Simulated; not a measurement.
This is a relaxation of cell and atoms with a PAW code on HfSnO4 on the sites of the cubic fluorite structure (relaxed group R-3m); the level of theory is PBE. It starts from a guessed cell.

```yaml
crystal:
  lattice:
    - [1.6917975, 0.97675974, 5.52538751]
    - [-1.6917975, 0.97675974, 5.52538751]
    - [0.0, -1.95351949, 5.52538751]
  atoms:
    - { symbol: Hf, position: [0.0, 0.0, 0.0] }
    - { symbol: O, position: [0.125, 0.125, 0.125] }
    - { symbol: O, position: [0.375, 0.375, 0.375] }
    - { symbol: Sn, position: [0.5, 0.5, 0.5] }
    - { symbol: O, position: [0.625, 0.625, 0.625] }
    - { symbol: O, position: [0.875, 0.875, 0.875] }
kpoints:
  mp_grid: { grid: [8, 8, 8] }
hamiltonian:
  xc: pbe
scf:
  occupations: { method: fermi_dirac, width: 0.02 }
relax:
  f_tol: 0.005
  cell: {}
```

The trajectory has 14 recorded frames, each with fractional positions and then forces in eV/Å along x, y and z. Some frames, the last among them, repeat a geometry solved again on a basis re-selected at its cell; pressure is positive in compression.

Step 1: energy 0.0 meV/atom from step 1, largest force component 0.345 eV/Å, pressure +69.59 GPa; a = 5.861 Å, b = 5.861 Å, c = 5.861 Å, α = 33.56°, β = 33.56°, γ = 33.56°
```
Hf 0.0000 0.0000 0.0000     0.000   0.000   0.000
O  0.1250 0.1250 0.1250     0.000   0.000   0.345
O  0.3750 0.3750 0.3750     0.000   0.000   0.289
Sn 0.5000 0.5000 0.5000     0.000   0.000   0.000
O  0.6250 0.6250 0.6250     0.000   0.000  -0.289
O  0.8750 0.8750 0.8750     0.000   0.000  -0.345
```

Step 2: energy -314.4 meV/atom from step 1, largest force component 0.145 eV/Å, pressure +16.29 GPa; a = 6.145 Å, b = 6.145 Å, c = 6.145 Å, α = 33.35°, β = 33.35°, γ = 33.35°
```
Hf 0.0000 0.0000 0.0000     0.000   0.000   0.000
O  0.1253 0.1253 0.1253     0.000   0.000  -0.113
O  0.3757 0.3757 0.3757     0.000   0.000  -0.145
Sn 0.5000 0.5000 0.5000     0.000   0.000   0.000
O  0.6243 0.6243 0.6243     0.000   0.000   0.145
O  0.8747 0.8747 0.8747     0.000   0.000   0.113
```

Step 3: energy -341.0 meV/atom from step 1, largest force component 0.172 eV/Å, pressure +3.35 GPa; a = 6.268 Å, b = 6.268 Å, c = 6.268 Å, α = 33.06°, β = 33.06°, γ = 33.06°
```
Hf 0.0000 0.0000 0.0000     0.000   0.000   0.000
O  0.1244 0.1244 0.1244     0.000   0.000   0.053
O  0.3757 0.3757 0.3757     0.000   0.000  -0.172
Sn 0.5000 0.5000 0.5000     0.000   0.000   0.000
O  0.6243 0.6243 0.6243     0.000   0.000   0.172
O  0.8756 0.8756 0.8756     0.000   0.000  -0.053
```

Step 4: energy -342.3 meV/atom from step 1, largest force component 0.066 eV/Å, pressure +0.12 GPa; a = 6.304 Å, b = 6.304 Å, c = 6.304 Å, α = 32.97°, β = 32.97°, γ = 32.97°
```
Hf 0.0000 0.0000 0.0000     0.000   0.000   0.000
O  0.1243 0.1243 0.1243     0.000   0.000   0.040
O  0.3753 0.3753 0.3753     0.000   0.000  -0.066
Sn 0.5000 0.5000 0.5000     0.000   0.000   0.000
O  0.6247 0.6247 0.6247     0.000   0.000   0.066
O  0.8757 0.8757 0.8757     0.000   0.000  -0.040
```

Task: How does the relaxation go on, and where does it end?

Result:
Step 5: energy -342.6 meV/atom from step 1, largest force component 0.013 eV/Å, pressure -0.03 GPa; a = 6.331 Å, b = 6.331 Å, c = 6.331 Å, α = 32.75°, β = 32.75°, γ = 32.75°
```
Hf 0.0000 0.0000 0.0000     0.000   0.000   0.000
O  0.1243 0.1243 0.1243     0.000   0.000  -0.013
O  0.3751 0.3751 0.3751     0.000   0.000   0.007
Sn 0.5000 0.5000 0.5000     0.000   0.000   0.000
O  0.6249 0.6249 0.6249     0.000   0.000  -0.007
O  0.8757 0.8757 0.8757     0.000   0.000   0.013
```

Step 6: energy -342.7 meV/atom from step 1, largest force component 0.011 eV/Å, pressure -0.04 GPa; a = 6.349 Å, b = 6.349 Å, c = 6.349 Å, α = 32.60°, β = 32.60°, γ = 32.60°
```
Hf 0.0000 0.0000 0.0000     0.000   0.000   0.000
O  0.1242 0.1242 0.1242     0.000   0.000   0.011
O  0.3752 0.3752 0.3752     0.000   0.000  -0.009
Sn 0.5000 0.5000 0.5000     0.000   0.000   0.000
O  0.6248 0.6248 0.6248     0.000   0.000   0.009
O  0.8758 0.8758 0.8758     0.000   0.000  -0.011
```

Step 7: energy -342.7 meV/atom from step 1, largest force component 0.000 eV/Å, pressure 0.00 GPa; a = 6.347 Å, b = 6.347 Å, c = 6.347 Å, α = 32.62°, β = 32.62°, γ = 32.62°
```
Hf 0.0000 0.0000 0.0000     0.000   0.000   0.000
O  0.1242 0.1242 0.1242     0.000   0.000   0.000
O  0.3752 0.3752 0.3752     0.000   0.000   0.000
Sn 0.5000 0.5000 0.5000     0.000   0.000   0.000
O  0.6248 0.6248 0.6248     0.000   0.000   0.000
O  0.8758 0.8758 0.8758     0.000   0.000   0.000
```

Step 8: energy -374.3 meV/atom from step 1, largest force component 0.008 eV/Å, pressure +3.76 GPa; a = 6.347 Å, b = 6.347 Å, c = 6.347 Å, α = 32.62°, β = 32.62°, γ = 32.62°
```
Hf 0.0000 0.0000 0.0000     0.000   0.000   0.000
O  0.1242 0.1242 0.1242     0.000   0.000   0.008
O  0.3752 0.3752 0.3752     0.000   0.000   0.002
Sn 0.5000 0.5000 0.5000     0.000   0.000   0.000
O  0.6248 0.6248 0.6248     0.000   0.000  -0.002
O  0.8758 0.8758 0.8758     0.000   0.000  -0.008
```

Step 9: energy -375.9 meV/atom from step 1, largest force component 0.030 eV/Å, pressure +0.49 GPa; a = 6.417 Å, b = 6.417 Å, c = 6.417 Å, α = 32.29°, β = 32.29°, γ = 32.29°
```
Hf 0.0000 0.0000 0.0000     0.000   0.000   0.000
O  0.1241 0.1241 0.1241     0.000   0.000  -0.030
O  0.3752 0.3752 0.3752     0.000   0.000  -0.024
Sn 0.5000 0.5000 0.5000     0.000   0.000   0.000
O  0.6248 0.6248 0.6248     0.000   0.000   0.024
O  0.8759 0.8759 0.8759     0.000   0.000   0.030
```

Step 10: energy -375.8 meV/atom from step 1, largest force component 0.016 eV/Å, pressure -0.02 GPa; a = 6.441 Å, b = 6.441 Å, c = 6.441 Å, α = 32.15°, β = 32.15°, γ = 32.15°
```
Hf 0.0000 0.0000 0.0000     0.000   0.000   0.000
O  0.1239 0.1239 0.1239     0.000   0.000   0.016
O  0.3751 0.3751 0.3751     0.000   0.000   0.005
Sn 0.5000 0.5000 0.5000     0.000   0.000   0.000
O  0.6249 0.6249 0.6249     0.000   0.000  -0.005
O  0.8761 0.8761 0.8761     0.000   0.000  -0.016
```

Step 11: energy -375.8 meV/atom from step 1, largest force component 0.000 eV/Å, pressure -0.01 GPa; a = 6.445 Å, b = 6.445 Å, c = 6.445 Å, α = 32.11°, β = 32.11°, γ = 32.11°
```
Hf 0.0000 0.0000 0.0000     0.000   0.000   0.000
O  0.1239 0.1239 0.1239     0.000   0.000   0.000
O  0.3751 0.3751 0.3751     0.000   0.000   0.000
Sn 0.5000 0.5000 0.5000     0.000   0.000   0.000
O  0.6249 0.6249 0.6249     0.000   0.000   0.000
O  0.8761 0.8761 0.8761     0.000   0.000   0.000
```

Step 12: energy -377.1 meV/atom from step 1, largest force component 0.001 eV/Å, pressure +0.02 GPa; a = 6.445 Å, b = 6.445 Å, c = 6.445 Å, α = 32.11°, β = 32.11°, γ = 32.11°
```
Hf 0.0000 0.0000 0.0000     0.000   0.000   0.000
O  0.1239 0.1239 0.1239     0.000   0.000  -0.001
O  0.3751 0.3751 0.3751     0.000   0.000   0.001
Sn 0.5000 0.5000 0.5000     0.000   0.000   0.000
O  0.6249 0.6249 0.6249     0.000   0.000  -0.001
O  0.8761 0.8761 0.8761     0.000   0.000   0.001
```

Step 13: energy -377.1 meV/atom from step 1, largest force component 0.001 eV/Å, pressure 0.00 GPa; a = 6.455 Å, b = 6.455 Å, c = 6.455 Å, α = 32.04°, β = 32.04°, γ = 32.04°
```
Hf 0.0000 0.0000 0.0000     0.000   0.000   0.000
O  0.1239 0.1239 0.1239     0.000   0.000   0.000
O  0.3751 0.3751 0.3751     0.000   0.000   0.001
Sn 0.5000 0.5000 0.5000     0.000   0.000   0.000
O  0.6249 0.6249 0.6249     0.000   0.000  -0.001
O  0.8761 0.8761 0.8761     0.000   0.000   0.000
```

Step 14: energy -377.1 meV/atom from step 1, largest force component 0.001 eV/Å, pressure 0.00 GPa; a = 6.455 Å, b = 6.455 Å, c = 6.455 Å, α = 32.04°, β = 32.04°, γ = 32.04°
```
Hf 0.0000 0.0000 0.0000     0.000   0.000   0.000
O  0.1239 0.1239 0.1239     0.000   0.000  -0.001
O  0.3751 0.3751 0.3751     0.000   0.000   0.001
Sn 0.5000 0.5000 0.5000     0.000   0.000   0.000
O  0.6249 0.6249 0.6249     0.000   0.000  -0.001
O  0.8761 0.8761 0.8761     0.000   0.000   0.001
```

In 11 steps the volume changed by +22.7 %; between the first SCF and the last, each on a basis chosen for its cell, the energy fell by 377 meV an atom. Final cell: the symmetry is R-3m (No. 166, trigonal); conventional cell a = 3.562 Å, c = 18.355 Å, 11.21 Å³ an atom. Around Hf lie 8 O at 2.20–2.27 Å; around O lie 3 Sn at 2.20 Å and 1 Hf at 2.27 Å; around O lie 3 Hf at 2.20 Å and 1 Sn at 2.29 Å; around Sn lie 8 O at 2.20–2.29 Å.

Command: `dft run input.yaml --threads 4 --pin off --max-ram 6451MiB --backend cpu --events-out ev --progress --plain --runs-dir out`. Wall time 9.6 s on 4 threads of AMD EPYC 9R45 96-Core Processor (Zen 5), on a shared host; peak host memory 0.57 GiB.

The structure was generated, not taken from experiment, and needn't be the ground state; spin polarisation is off.
